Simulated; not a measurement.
# Cs on Ir(111): change of the work function, part 4 of 5

How does one ordered layer of Cs (fcc site) change the work function of Ir(111), and what dipole does each adsorbate carry?

Plane-wave DFT, PBE, built-in PAW.

So far, work function, upper face (eV): step 2 (the clean slab) 5.50; step 3 (the covered slab) 1.54; step 5 (the slab at 0.25 ML, atoms frozen) 1.54; step 6 (the substrate of the 0.25 ML cell alone) 5.52; step 7 (the adsorbate layer of the 0.25 ML cell alone) 2.12.

### Step 9. A changed input: accuracy = "high"

This step: plane-wave DFT, PBE, built-in PAW.

System of this step: Cs/Ir(111). The cell holds 17 atoms: 16 Ir and 1 Cs. Cell: a = 5.431 Å, b = 5.431 Å, c = 28.363 Å, α = 90.0°, β = 90.0°, γ = 60.0°. Vacuum lies along c.

A run with a changed input: it repeats the earlier run at 0.25 ML with accuracy to high; its output block differs too.

File input.yaml:

```yaml
crystal:
  lattice:
    - [5.4305800796, 0.0, 0.0]
    - [2.7152900398, 4.7030203062, 0.0]
    - [0.0, 0.0, 28.3629784499]
  atoms:
    - { symbol: Ir, position: [0.0, 0.0, 0.3173150526] }
    - { symbol: Ir, position: [0.1666666667, 0.1666666667, 0.3954812099] }
    - { symbol: Ir, position: [0.3333333333, 0.3333333333, 0.4735606542] }
    - { symbol: Ir, position: [0.0, 0.0, 0.5513111682] }
    - { symbol: Ir, position: [0.0, 0.5, 0.3173150526] }
    - { symbol: Ir, position: [0.1666666667, 0.6666666667, 0.3954812099] }
    - { symbol: Ir, position: [0.3333333333, 0.8333333333, 0.4735606542] }
    - { symbol: Ir, position: [0.0, 0.5, 0.5513111682] }
    - { symbol: Ir, position: [0.5, 0.0, 0.3173150526] }
    - { symbol: Ir, position: [0.6666666667, 0.1666666667, 0.3954812099] }
    - { symbol: Ir, position: [0.8333333333, 0.3333333333, 0.4735606542] }
    - { symbol: Ir, position: [0.5, 0.0, 0.5513111682] }
    - { symbol: Ir, position: [0.5, 0.5, 0.3173150526] }
    - { symbol: Ir, position: [0.6666666667, 0.6666666667, 0.3954812099] }
    - { symbol: Ir, position: [0.8333333333, 0.8333333333, 0.4735606542] }
    - { symbol: Ir, position: [0.5, 0.5, 0.5513111682] }
    - { symbol: Cs, position: [0.1666666667, 0.1666666667, 0.6826849474] }
kpoints:
  mp_grid: { grid: [7, 7, 1] }
hamiltonian:
  xc: pbe
scf:
  occupations: { method: fermi_dirac, width: 0.1 }
  convergence: { dr2_threshold: 1.0e-08 }
efield:
  axis: 3
  dipole_correction: true
  ramp_position: 0.97
  ramp_width: 0.06
relax:
  f_tol: 0.02
  max_steps: 60
  constraints: [{ sites: [0, 1, 4, 5, 8, 9, 12, 13] }]
output:
  bader: true
  dos: { projected: true, e_range: [-8, 4] }
  write_potential: true
  write_density: true
  volumetric_format: npy
accuracy: high
```

Launch:

```bash
dft run input.yaml --threads 4 --pin off --max-ram 6144MiB --backend cpu --events-out ev --progress --plain --runs-dir out
```

Numbers of over 12 decimals in the logs are rounded to 6 here.

The log of the run:

```text
[...]
Crystal: 17 atoms, lattice volume = 724.394 Å³
Basis set: ecut = 420 eV, 14129 PW (Γ), exchange–correlation on 90×90×432 points (8 copies of the dense FFT grid, shifted against one another)
Bands: 169, of which v1, the nominal top of the filled ones, is band 141 counted from 1 (140 counted from 0)
Symmetry: 6 space group operations
[...]
k-points: 8 of 49 (time reversal used)
[...]
SCF iter   1: F=—  HF=-196630.111821 eV  |F-HF|=—  |Δ(HF+E_count)|=         —  Δρ=7.36e-3  dr2=4.49e0  ethr=1.77e-3  p=0.487 e·Å  D=1.22e-1 V/Å  ΔV_dip=-3.45 eV  dr2_dipole=7.10e-1  V_vac-E_F(+/−)=1.73/5.18 eV  ⟨swp⟩=8.8  Hψ=6058  notcnv=0  defer=7
[...]
SCF iter  13: F=-196630.024791 eV  HF=-196630.024791 eV  |F-HF|=1.16e-9  |Δ(HF+E_count)|=  1.46e-10  Δρ=3.40e-7  dr2=2.17e-9  ethr=3.56e-12  p=0.473 e·Å  D=1.18e-1 V/Å  ΔV_dip=-3.35 eV  dr2_dipole=3.11e-10  V_vac-E_F(+/−)=2.16/5.51 eV  ⟨swp⟩=15.8  Hψ=9741  notcnv=0
SCF 1 converged in 13 iterations: F = -196630.024791 eV  dr2 = 2.17e-9
[...]
relax step   1: F+E_penalty+E_count = -196630.02479133 eV  Δ(F+E_penalty+E_count) = +0.000e0 eV  max|allowed force component| = 6.616e-1 eV/Å  Δτ_max = 0.0000 Å  (13 SCF iters, accepted)
[...]
SCF iter  10: F=-196630.097002 eV  HF=-196630.097002 eV  |F-HF|=2.04e-9  |Δ(HF+E_count)|=   2.66e-8  Δρ=4.31e-7  dr2=5.94e-9  ethr=3.56e-12  p=0.482 e·Å  D=1.20e-1 V/Å  ΔV_dip=-3.41 eV  dr2_dipole=2.84e-10  V_vac-E_F(+/−)=2.10/5.51 eV  ⟨swp⟩=14.9  Hψ=9656  notcnv=0
SCF 2 converged in 10 iterations: F = -196630.097002 eV  dr2 = 5.94e-9
[...]
relax step   2: F+E_penalty+E_count = -196630.09700216 eV  Δ(F+E_penalty+E_count) = -7.221e-2 eV  max|allowed force component| = 6.448e-1 eV/Å  Δτ_max = 0.0887 Å  (10 SCF iters, accepted)
SCF iter   1: F=—  HF=-196630.223101 eV  |F-HF|=—  |Δ(HF+E_count)|=         —  Δρ=2.00e-3  dr2=2.46e-1  ethr=2.83e-3  p=0.482 e·Å  D=1.20e-1 V/Å  ΔV_dip=-3.41 eV  dr2_dipole=5.92e-3  V_vac-E_F(+/−)=2.11/5.52 eV  ⟨swp⟩=4.2  Hψ=2524  notcnv=0  defer=10
[...]
SCF iter  12: F=-196630.215804 eV  HF=-196630.215804 eV  |F-HF|=8.73e-11  |Δ(HF+E_count)|=  8.73e-11  Δρ=3.73e-7  dr2=3.65e-9  ethr=3.56e-12  p=0.504 e·Å  D=1.26e-1 V/Å  ΔV_dip=-3.57 eV  dr2_dipole=1.65e-10  V_vac-E_F(+/−)=1.95/5.52 eV  ⟨swp⟩=12.9  Hψ=10501  notcnv=0
SCF 3 converged in 12 iterations: F = -196630.215804 eV  dr2 = 3.65e-9
[...]
relax step   3: F+E_penalty+E_count = -196630.21580432 eV  Δ(F+E_penalty+E_count) = -1.188e-1 eV  max|allowed force component| = 5.334e-1 eV/Å  Δτ_max = 0.1961 Å  (12 SCF iters, accepted)
[...]
relax step   4: F+E_penalty+E_count = -196630.29878959 eV  Δ(F+E_penalty+E_count) = -8.299e-2 eV  max|allowed force component| = 2.940e-1 eV/Å  Δτ_max = 0.1938 Å  (12 SCF iters, accepted)
[...]
relax step   5: F+E_penalty+E_count = -196630.32101302 eV  Δ(F+E_penalty+E_count) = -2.222e-2 eV  max|allowed force component| = 1.216e-1 eV/Å  Δτ_max = 0.1090 Å  (10 SCF iters, accepted)
[...]
relax step   6: F+E_penalty+E_count = -196630.32406763 eV  Δ(F+E_penalty+E_count) = -3.055e-3 eV  max|allowed force component| = 4.079e-2 eV/Å  Δτ_max = 0.0637 Å  (10 SCF iters, accepted)
SCF iter   1: F=—  HF=-196630.323044 eV  |F-HF|=—  |Δ(HF+E_count)|=         —  Δρ=2.46e-4  dr2=4.99e-3  ethr=1.40e-5  p=0.563 e·Å  D=1.41e-1 V/Å  ΔV_dip=-3.99 eV  dr2_dipole=1.38e-3  V_vac-E_F(+/−)=1.52/5.51 eV  ⟨swp⟩=2.0  Hψ=2018  notcnv=0  defer=18
[...]
SCF iter   9: F=-196630.324424 eV  HF=-196630.324424 eV  |F-HF|=2.04e-10  |Δ(HF+E_count)|=   6.96e-9  Δρ=2.76e-7  dr2=2.48e-9  ethr=3.56e-12  p=0.561 e·Å  D=1.40e-1 V/Å  ΔV_dip=-3.97 eV  dr2_dipole=5.47e-12  V_vac-E_F(+/−)=1.54/5.51 eV  ⟨swp⟩=13.4  Hψ=9322  notcnv=0
SCF 7 converged in 9 iterations: F = -196630.324424 eV  dr2 = 2.48e-9
relax step   7: F+E_penalty+E_count = -196630.32442400 eV  Δ(F+E_penalty+E_count) = -3.564e-4 eV  max|allowed force component| = 1.168e-3 eV/Å  Δτ_max = 0.0141 Å  (9 SCF iters, accepted)
[...]
SCF converged after 9 iterations
Free energy (F): -196630.324424 eV
[...]
Internal energy: -196629.723300 eV  (E = F + TS)
E sigma→0 (E₀):  -196630.023862 eV
Entropy (-TS):   -0.601124 eV (-35.360 meV/atom)
Fermi energy:    6.381914 eV
Dipole field:    D = 0.140070 V/Å  (p = 0.560734 e·Å, saw-weighted, corrected)
Work function:   Φ+ = 1.5397 eV   Φ− = 5.5126 eV
[...]
--- Forces (eV/Å), atoms counted from 1 ---
  atom   1  Ir     0.00626161     0.00361514     0.13454479
  atom   2  Ir    -0.00000000    -0.00000000    -0.08113271
  atom   3  Ir    -0.00093901    -0.00054214     0.00116788
  atom   4  Ir    -0.00069257    -0.00039986    -0.00038339
  atom   5  Ir    -0.00000000    -0.00723029     0.13454479
  atom   6  Ir     0.02808405    -0.01621434    -0.15136389
  atom   7  Ir     0.00000000     0.00108427     0.00116788
  atom   8  Ir     0.00000000     0.00079972    -0.00038339
  atom   9  Ir    -0.00626161     0.00361514     0.13454479
  atom  10  Ir    -0.00000000     0.03242867    -0.15136389
  atom  11  Ir     0.00093901    -0.00054214     0.00116788
  atom  12  Ir     0.00069257    -0.00039986    -0.00038339
  atom  13  Ir    -0.00000000    -0.00000000     0.12951150
  atom  14  Ir    -0.02808405    -0.01621434    -0.15136389
  atom  15  Ir     0.00000000     0.00000000    -0.00088993
  atom  16  Ir     0.00000000     0.00000000     0.00053815
  atom  17  Cs    -0.00000000    -0.00000000     0.00003403
  max |Σ_I F_I| component: 4.28e-5 eV/Å
--- Band table (eV; the first three rows and the last of 8) ---
  k-point 0: bands = [... 137 lower, 7.0226, 7.0226, 7.0324, 7.1617, 7.1617, 7.3762, 7.3762, 7.3821, ... 24 higher]
  k-point 1: bands = [... 137 lower, 6.7422, 6.8486, 6.8557, 6.8773, 6.9355, 7.0685, 7.0838, 7.0993, ... 24 higher]
  k-point 2: bands = [... 137 lower, 6.0954, 6.1682, 6.2047, 6.4172, 6.4998, 6.5420, 6.6081, 6.6218, ... 24 higher]
  k-point 7: bands = [... 137 lower, 6.0609, 6.1129, 6.1196, 6.1342, 6.1680, 6.4188, 6.4257, 6.6273, ... 24 higher]
--- Relaxed structure (7 steps of the walk, 7 accepted, 0 SCFs on fresh bases) ---
  F+E_penalty+E_count = -196630.32442400 eV   max|allowed force component| = 1.168e-3 eV/Å
  atoms:
[...]
- { symbol: Ir, position: [0.166667, 0.166667, 0.395481] }
    - { symbol: Ir, position: [0.333415, 0.333415, 0.473918] }
    - { symbol: Ir, position: [-0.00118949, -0.00118949, 0.551676] }
    - { symbol: Ir, position: [0.0, 0.500000, 0.317315] }
    - { symbol: Ir, position: [0.166667, 0.666667, 0.395481] }
    - { symbol: Ir, position: [0.333415, 0.833170, 0.473918] }
    - { symbol: Ir, position: [-0.00118949, 0.502379, 0.551676] }
    - { symbol: Ir, position: [0.500000, -1.795949010449182e-17, 0.317315] }
    - { symbol: Ir, position: [0.666667, 0.166667, 0.395481] }
    - { symbol: Ir, position: [0.833170, 0.333415, 0.473918] }
    - { symbol: Ir, position: [0.502379, -0.00118949, 0.551676] }
    - { symbol: Ir, position: [0.5, 0.500000, 0.317315] }
    - { symbol: Ir, position: [0.666667, 0.666667, 0.395481] }
    - { symbol: Ir, position: [0.833333, 0.833333, 0.473023] }
    - { symbol: Ir, position: [0.5, 0.500000, 0.552591] }
    - { symbol: Cs, position: [0.166667, 0.166667, 0.660218] }
--- Bader charges: 17 sites ---
  site symbol  charge [e]  shift [e]
     0     Ir     -0.0616     0.0000
     1     Ir      0.0631     0.0000
     2     Ir      0.0514     0.0000
     3     Ir     -0.2066     0.0000
     4     Ir     -0.0616     0.0000
     5     Ir      0.0635     0.0000
     6     Ir      0.0514     0.0000
     7     Ir     -0.2066     0.0000
     8     Ir     -0.0616     0.0000
     9     Ir      0.0636     0.0000
    10     Ir      0.0514     0.0000
    11     Ir     -0.2066     0.0000
    12     Ir     -0.0641     0.0000
    13     Ir      0.0636     0.0000
    14     Ir      0.0568     0.0000
    15     Ir     -0.1960     0.0000
    16     Cs      0.6002     0.0000
  estimated error of the sums over rays = 5.5e-4 e
```

Elapsed: 4 min, on 4 threads of Arm Neoverse V2, shared host; peak memory 3.1 GiB.

Step by step:

```csv
step,energy less that of the first step (eV),largest force component (eV/Å)
1,0.0000,0.6616
2,-0.0722,0.6448
3,-0.1910,0.5334
4,-0.2740,0.2940
5,-0.2962,0.1216
6,-0.2993,0.0408
7,-0.2996,0.0012
```

The run keeps the 6 symmetry operations that it works with, so distortions that break them were not tested.

The atoms that moved most (Å):

| atom | dx | dy | dz | length |
| --- | --- | --- | --- | --- |
| Cs17 | 0.000 | 0.000 | -0.637 | 0.637 |
| Ir16 | 0.000 | 0.000 | 0.036 | 0.036 |
| Ir15 | 0.000 | 0.000 | -0.015 | 0.015 |
| Ir8 | 0.000 | 0.011 | 0.010 | 0.015 |
| Ir4 | -0.010 | -0.006 | 0.010 | 0.015 |
| Ir12 | 0.010 | -0.006 | 0.010 | 0.015 |
| Ir3 | 0.001 | 0.000 | 0.010 | 0.010 |
| Ir11 | -0.001 | 0.000 | 0.010 | 0.010 |

The relaxed structure:

```cif
data_structure
_symmetry_space_group_name_H-M 'P 1'
_symmetry_Int_Tables_number 1
_cell_length_a 5.4306
_cell_length_b 5.4306
_cell_length_c 28.3630
_cell_angle_alpha 90.000
_cell_angle_beta 90.000
_cell_angle_gamma 60.000
_cell_volume 724.39
loop_
_atom_site_label
_atom_site_type_symbol
_atom_site_fract_x
_atom_site_fract_y
_atom_site_fract_z
_atom_site_occupancy
Ir1 Ir 0.00000 0.00000 0.31732 1
Ir2 Ir 0.16667 0.16667 0.39548 1
Ir3 Ir 0.33342 0.33342 0.47392 1
Ir4 Ir 0.99881 0.99881 0.55168 1
Ir5 Ir 0.00000 0.50000 0.31732 1
Ir6 Ir 0.16667 0.66667 0.39548 1
Ir7 Ir 0.33342 0.83317 0.47392 1
Ir8 Ir 0.99881 0.50238 0.55168 1
Ir9 Ir 0.50000 0.00000 0.31732 1
Ir10 Ir 0.66667 0.16667 0.39548 1
Ir11 Ir 0.83317 0.33342 0.47392 1
Ir12 Ir 0.50238 0.99881 0.55168 1
Ir13 Ir 0.50000 0.50000 0.31732 1
Ir14 Ir 0.66667 0.66667 0.39548 1
Ir15 Ir 0.83333 0.83333 0.47302 1
Ir16 Ir 0.50000 0.50000 0.55259 1
Cs17 Cs 0.16667 0.16667 0.66022 1
```

This step gave:

```
energy at zero smearing        : -196630.0239 eV
work function, upper face      : 1.540 eV
dipole along the normal        : 0.5607 e·Å
step between the vacuum levels : -3.973 eV
```

The density of states has structure finer than the step of the table below, so its rows give means over 0.25 eV, whole bins alone (the curve runs from -8 to 1.98 eV). Peaks (eV: height): -3.970: 43.8, -3.580: 42.8, -3.460: 49.9, -3.280: 42.4, -2.950: 41.4, -2.080: 50.1, -1.950: 35.7.

Table of density of states by energy, zero at the Fermi level; means over each step:

energy (eV), density of states (states/eV a cell) and a bar from the least value:
```
    -7.75        3.3 
    -7.50       10.5 ########
    -7.25       13.5 ###########
    -7.00        9.9 #######
    -6.75       14.4 ############
    -6.50       18.7 ################
    -6.25       19.0 #################
    -6.00       18.4 ################
    -5.75       12.4 ##########
    -5.50       13.0 ##########
    -5.25       17.6 ###############
    -5.00       15.5 #############
    -4.75       18.4 ################
    -4.50       13.3 ###########
    -4.25       16.9 ##############
    -4.00       22.9 #####################
    -3.75       23.0 #####################
    -3.50       31.6 ##############################
    -3.25       27.0 #########################
    -3.00       29.6 ############################
    -2.75       22.2 ####################
    -2.50       15.6 #############
    -2.25       11.9 #########
    -2.00       30.8 #############################
    -1.75       16.4 ##############
    -1.50       13.1 ##########
    -1.25       19.0 #################
    -1.00       21.3 ###################
    -0.75       23.3 #####################
    -0.50       17.9 ###############
    -0.25       17.0 ###############
     0.00       18.2 ################
     0.25       19.3 #################
     0.50       23.0 #####################
     0.75       27.8 ##########################
     1.00       18.3 ################
     1.25       12.6 ##########
     1.50       10.7 ########
     1.75        8.4 #####
```

Projected DOS per atom over height of the atomic layer and energy from the Fermi level. Layers: Ir4 Ir4 Ir4 Ir4 Cs from below.

Values in states/eV, 22 rows by 5 columns, each cell a mean:
```
0.39 0.31 0.32 0.44 0.48
0.61 0.63 0.64 0.60 0.44
1.23 1.53 1.53 1.13 0.75
1.35 1.27 1.21 1.22 0.68
1.19 1.00 0.95 1.17 0.37
1.33 0.87 0.86 1.42 0.13
1.72 1.04 1.10 1.64 0.13
1.11 0.78 0.83 0.99 0.20
1.64 1.22 1.25 1.63 0.23
1.01 0.52 0.53 0.96 0.10
2.10 1.03 1.04 2.15 0.05
1.75 1.50 1.49 1.81 0.03
1.57 1.51 1.51 1.65 0.03
1.03 1.24 1.23 1.06 0.02
0.77 1.06 1.06 0.80 0.01
0.94 1.10 1.09 0.96 0.01
0.83 0.86 0.85 0.84 0.01
0.91 1.19 1.17 0.90 0.02
0.88 1.47 1.46 0.91 0.02
0.39 1.14 1.14 0.39 0.02
0.39 1.08 1.07 0.40 0.03
0.16 0.38 0.38 0.17 0.02
```
Columns: height of the atomic layer (Å) from 9 to 18.7 (not evenly spaced); rows upwards: energy from the Fermi level (eV) from -7.96 to 1.95.

```
                      quantity  this run  earlier run  difference
work function, upper face (eV)     1.540        1.540     -2.0e-4
work function, lower face (eV)     5.513        5.512      1.7e-4
 dipole along the normal (e·Å)    0.5607       0.5607      5.0e-5
```

Nothing in the table moves by 0.01 in its unit (for the dipole 0.5 % and 5e-5 e·Å).

[end of part 4 of 5]

[Logs are printed without paths, hosts, clocks, repeated set-up lines and the standing remarks that a program may print on its own settings, such as how far it seeks lower states.]

[Hosts, paths, dates, database ids (printed as entryN), source tags and the programs' standing remarks are cut or masked in the printed files.]

[Maps of the electrostatic potential energy from the program leave out the sawtooth potential of an applied field or a dipole correction, so their vacuum need not be flat; planar profiles and work functions include it.]

[The density of states shown here was stored with 400 of the rows of the run's finer table, so its peaks can read low, often by over a quarter, or be missed, and its means over a window can be off by a tenth or more.]
